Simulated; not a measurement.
**Al started on a Sn site next to Sn started in the widest void in cubic perovskite SrSnO3, 41 atoms, charge 0**

All numbers below come from DFT, PBEsol, PAW, plane waves.

Command:

```sh
dft run in.yaml --threads 8 --pin off --max-ram 118750MiB --runs-dir r --events-out ev --progress --plain --backend cuda --devices 0,
```

The input less its lattice and atoms (starting moments on atoms near the defect: 1 μB in all):

```yaml
crystal:
  symmetry: { detect: false }
kpoints:
  mp_grid: { grid: [1, 1, 1], shift: [0.25, 0.25, 0.25] }
hamiltonian:
  xc: pbesol
magnetization:
  spin_polarized: true
scf:
  occupations: { method: fermi_dirac, width: 0.01 }
relax:
  f_tol: 0.03
  max_steps: 80
  escape_saddle: false
  adjacent_minimum: "off"
output:
  forces: true
  eigenvalues: true
  populations: true
```

Start:

```
Sr Al Sn O
1.0
     8.11670    0.00000    0.00000
     0.00000    8.11670    0.00000
     0.00000    0.00000    8.11670
Sr Al Sn O
8 1 8 24
Direct
  0.00336 0.99986 0.00106
  0.99971 0.00302 0.49709
  0.00060 0.49756 0.99626
  0.99801 0.50230 0.50047
  0.49852 0.00072 0.99684
  0.50078 0.00090 0.50041
  0.50017 0.50088 0.00015
  0.49956 0.50075 0.49573
  0.25197 0.25263 0.25292
  0.25106 0.25198 0.74841
  0.25113 0.75384 0.25289
  0.25097 0.75046 0.74821
  0.75058 0.24928 0.25167
  0.74954 0.25134 0.75327
  0.75063 0.74415 0.25220
  0.75031 0.75214 0.75369
  0.49787 0.24993 0.50250
  0.25236 0.24895 0.99794
  0.24895 0.25071 0.49853
  0.24939 0.75418 0.99876
  0.24855 0.75366 0.49530
  0.75119 0.25017 0.00067
  0.75156 0.24875 0.50158
  0.75010 0.74800 0.99525
  0.74909 0.74927 0.50271
  0.99815 0.24647 0.24959
  0.00393 0.25543 0.74641
  0.99857 0.75394 0.24757
  0.99689 0.74673 0.74418
  0.50225 0.24849 0.25192
  0.50130 0.25215 0.75007
  0.49757 0.75354 0.25280
  0.50328 0.74988 0.74833
  0.24736 0.00488 0.25117
  0.25391 0.99674 0.74837
  0.24704 0.49695 0.25178
  0.24797 0.49591 0.74967
  0.75185 0.00061 0.24954
  0.74822 0.00016 0.75377
  0.74994 0.50272 0.25079
  0.75039 0.49831 0.75235
```

Steps:

| step | energy less the first (eV) | largest force component (eV/Å) |
| --- | --- | --- |
| start | 0.000 | 24.828 |
| 1 | -8.122 | 13.477 |
| 2 | -13.343 | 6.971 |
| 3 | -15.151 | 4.752 |
| 4 | -16.395 | 0.919 |
| 5 | -16.779 | 0.834 |
| 6 | -17.054 | 0.817 |
| 7 | -17.401 | 0.609 |
| 8 | -18.082 | 0.906 |
| 9 | -18.781 | 0.745 |
| 10 | -18.933 | 1.427 |
| 11 | -19.346 | 0.635 |
| 12 | -19.429 | 0.420 |
| 13 | -19.450 | 0.214 |
| 14 | -19.465 | 0.065 |
| 15 | -19.470 | 0.047 |
| 16 | -19.470 | 0.028 |

A structure on the way, about -13.34 eV from the start:

```xyz
41
Lattice="8.1167 0.0000 0.0000 0.0000 8.1167 0.0000 0.0000 0.0000 8.1167" Properties=species:S:1:pos:R:3 pbc="T T T"
Sr    0.0446    0.0027    0.0388
Sr    0.0138    0.0275    4.0120
Sr    0.0260    4.0396    8.1106
Sr    0.0018    4.0700    4.0476
Sr    4.0290    0.0115    8.1128
Sr    4.0644    7.7350    4.0473
Sr    4.0406    4.0588    0.0121
Sr    4.0478    4.4527    4.0129
Al    1.9924    2.0463    2.0010
Sn    1.9855    2.0339    6.1420
Sn    2.0155    6.1104    2.0213
Sn    2.0190    6.0881    6.0881
Sn    6.1494    2.0207    1.9934
Sn    6.1376    2.0355    6.1490
Sn    6.1041    6.0704    2.0229
Sn    6.1021    6.0952    6.1142
Sn    4.0225    2.0360    4.0574
O     2.0466    2.0216    0.0317
O     1.9379    2.0346    4.0080
O     2.0294    6.1177    8.1088
O     2.0379    6.1100    4.0400
O     6.0950    2.0339    0.0080
O     6.1855    2.0159    4.0669
O     6.0811    6.0697    8.1068
O     6.0609    6.0817    4.0681
O     0.0315    2.0075    2.0247
O     0.0121    2.0646    6.0600
O     8.1108    6.1173    2.0131
O     8.1094    6.0628    6.0391
O     4.0325    2.0230    1.9575
O     4.0645    2.0420    6.1858
O     4.0504    6.1102    2.0626
O     4.0678    6.0819    6.0546
O     2.0242    0.0717    2.0488
O     2.0688    8.1124    6.0612
O     2.0239    4.0026    2.0508
O     2.0293    4.0447    6.0713
O     6.0858    0.0003    2.0365
O     6.0656    0.0113    6.1053
O     6.0701    4.0606    2.0478
O     6.0790    4.0463    6.0931
```

End:

```
Sr Al Sn O
1.0
     8.11670    0.00000    0.00000
     0.00000    8.11670    0.00000
     0.00000    0.00000    8.11670
Sr Al Sn O
8 1 8 24
Direct
  0.98784 0.03707 0.99187
  0.00930 0.98602 0.51685
  0.00775 0.49548 0.00532
  0.01276 0.47541 0.49794
  0.50945 0.00157 0.00624
  0.52826 0.99521 0.51399
  0.49800 0.49671 0.02835
  0.51935 0.63521 0.51504
  0.21979 0.20670 0.22368
  0.24970 0.24779 0.76627
  0.25090 0.75153 0.25157
  0.25089 0.74898 0.76051
  0.75632 0.24766 0.24983
  0.74267 0.25825 0.74572
  0.76474 0.74889 0.24879
  0.76535 0.74891 0.76342
  0.43182 0.33424 0.44731
  0.25667 0.28084 0.01345
  0.21578 0.20639 0.46492
  0.25274 0.68950 0.00545
  0.26890 0.80482 0.50356
  0.73004 0.28238 0.00058
  0.77886 0.20012 0.49701
  0.76426 0.69524 0.00583
  0.76028 0.79901 0.50194
  0.00511 0.27835 0.22227
  0.99879 0.28653 0.76521
  0.00755 0.69039 0.27270
  0.00773 0.69981 0.73360
  0.47536 0.19124 0.24310
  0.49535 0.18729 0.75405
  0.50646 0.78940 0.24595
  0.50586 0.79234 0.76797
  0.19973 0.98915 0.19701
  0.20302 0.99718 0.78347
  0.29748 0.49839 0.29670
  0.28755 0.49541 0.70221
  0.77860 0.99696 0.20493
  0.78312 0.00030 0.78035
  0.70569 0.49674 0.29002
  0.71475 0.50492 0.70781
```

The calculation finished and met its thresholds.

Time: 22 s of wall time on one NVIDIA GB300 with 8 processor threads, on a host shared with other runs; peak host memory 2 GiB.

(1) How much energy did the relaxation gain, and which atom moved most?

The moment started at 1 μB and ended at 1.0 μB; no other spin state is shown. The one k point has no symmetry partners, which can distort the end along one axis.

Answers

(1) 19.47 eV in 16 steps, from a start with small random displacements (neighbours that lie too close to an added atom are first pushed off) (the gain also holds any tilting of the ideal host); atom 8 (Sr) moved 1.11 Å, the median atom 0.38 Å (drift of the whole cell removed).
